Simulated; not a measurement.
Wurtzite GeSe was relaxed with 3 functionals, cell and atoms free, the symmetry of the start kept (meshes: PBE 12×12×4, r2SCAN 6×6×4, PBEsol 6×6×4). The calculation is spin-unpolarised, and the structure need not be a phase that has been made.

The PBEsol result:
```cif
data_structure
_symmetry_space_group_name_H-M 'P 1'
_symmetry_Int_Tables_number 1
_cell_length_a 4.7021
_cell_length_b 4.7021
_cell_length_c 5.7009
_cell_angle_alpha 90.000
_cell_angle_beta 90.000
_cell_angle_gamma 120.000
_cell_volume 109.16
loop_
_atom_site_label
_atom_site_type_symbol
_atom_site_fract_x
_atom_site_fract_y
_atom_site_fract_z
_atom_site_occupancy
Ge1 Ge 0.33333 0.66667 0.95858 1
Ge2 Ge 0.66667 0.33333 0.45858 1
Se1 Se 0.33333 0.66667 0.41642 1
Se2 Se 0.66667 0.33333 0.91642 1
```

It is hexagonal, P6_3mc (No. 186); a = 4.702 Å, c = 5.701 Å in the conventional setting, 27.29 Å³ an atom. Ge is surrounded by 5 Se at 2.61–3.09 Å; Se is surrounded by 5 Ge at 2.61–3.09 Å.

Problem. Order the functionals by the relaxed volume, smallest first.
A. r2SCAN
B. PBE
C. PBEsol

Solution. C (27.29 Å³/atom), A (28.59 Å³/atom), B (29.16 Å³/atom).

Problem. What lattice does PBE give?

Solution. a = 4.786 Å, c = 5.880 Å; the volume differs by +6.9 % from PBEsol's. Ge has 4 Se at 2.61–2.78 Å; Se has 4 Ge at 2.61–2.78 Å.

Problem. What lattice does r2SCAN give?

Solution. a = 4.759 Å, c = 5.831 Å; the volume differs by +4.8 % from PBEsol's. Ge is surrounded by 4 Se at 2.56–2.77 Å; Se is surrounded by 4 Ge at 2.56–2.77 Å.

Problem. Held at the r2SCAN cell, what mean stress does PBE find, and does its sign point to its own minimum?

Solution. Yes. PBE +1.10 GPa, and its relaxed volume is +2.0 % from r2SCAN's. Compression counts positive, so a positive stress asks for a larger cell.

Wall time of the runs with 4 atoms in the input: PBE band structure, 13 s; PBEsol relaxation, 31 s; r2SCAN relaxation, 58 s; PBE relaxation, 2.7 min. They ran on 2 threads of Arm Neoverse V1. Launch command: `dft run input.yaml --threads 2 --pin off --max-ram 2211MiB --backend cpu --events-out ev --progress --plain --runs-dir out`. Each time covers all that its run computed. The hosts were shared with other jobs. The program was a development build.
